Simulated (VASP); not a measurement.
Ga2AsN:

```
Ga N As
1.0
     0.00000   -2.56430   -2.56430
    -2.56430    0.00000   -2.56430
     2.56430    2.56430   -5.12859
Ga N As
2 1 1
Direct
  0.50000 0.50000 0.50000
  0.00000 0.00000 0.00000
  0.87500 0.87500 0.37500
  0.37500 0.37500 0.87500
```

The cell comes from a database or a generator and needn't be the stable form of this composition.

* Program: VASP 6.6.1
* Task: relaxation of cell and atoms
* Functional: r2SCAN
* Potentials or basis: VASP PAW PBE potentials, release 64 (Ga_d, N, As)
* Cutoff: 600 eV
* k mesh: 8 × 8 × 8
* Occupations: gaussian, width 0.02 eV
* Spin: no spin polarisation

At the start: pressure 4.9 GPa; volume 16.86 Å³/atom.

Task: How do energy, volume and symmetry change on relaxing?

Result: Over 12 steps the energy falls by 274.1 meV/atom and the volume is 16.77 Å³/atom (-0.5 %); space group R3m (No. 160, to 0.05 Å).

The path:
| step | energy change (eV) | largest force (eV/Å) | pressure (GPa) | volume (Å³) |
| --- | --- | --- | --- | --- |
| 1 | 0.0000 | 4.4312 | 4.88 | 67.45 |
| 2 | -0.9084 | 1.1691 | -6.32 | 72.58 |
| 3 | -0.9090 | 1.1090 | -6.45 | 72.71 |
| 4 | -1.0148 | 1.2261 | 2.72 | 66.26 |
| 5 | -1.0556 | 0.4836 | -0.87 | 68.30 |
| 6 | -1.0906 | 0.3294 | 0.40 | 66.98 |
| 7 | -1.0913 | 0.3072 | 0.62 | 66.79 |
| 8 | -1.0961 | 0.1012 | -0.21 | 67.13 |
| 9 | -1.0963 | 0.0706 | -0.04 | 67.07 |
| 10 | -1.0965 | 0.0116 | 0.02 | 67.04 |
| 11 | -1.0965 | 0.0173 | 0.05 | 67.03 |
| 12 | -1.0965 | 0.0076 | -0.06 | 67.08 |

Final structure:
```
CELL_PARAMETERS angstrom
0.00000 -2.54301 -2.54301
-2.54301 0.00000 -2.54301
2.60997 2.60997 -5.15298
ATOMIC_POSITIONS crystal
Ga 0.51279 0.51279 0.46164
Ga 0.98448 0.98448 0.04655
N 0.87579 0.87579 0.37263
As 0.37694 0.37694 0.86919
```

Caveat: the PAW data sets were made with another functional, which shifts forces and pressure a little.

Run time: the r2SCAN cell relaxation behind this (4 atoms in its input) took 60 min on one MPI rank of AMD EPYC 7R13 (Zen 3). Launch command: `mpirun -np 1 vasp_std > vasp.out`. The host was shared with other jobs, which can slow a run.
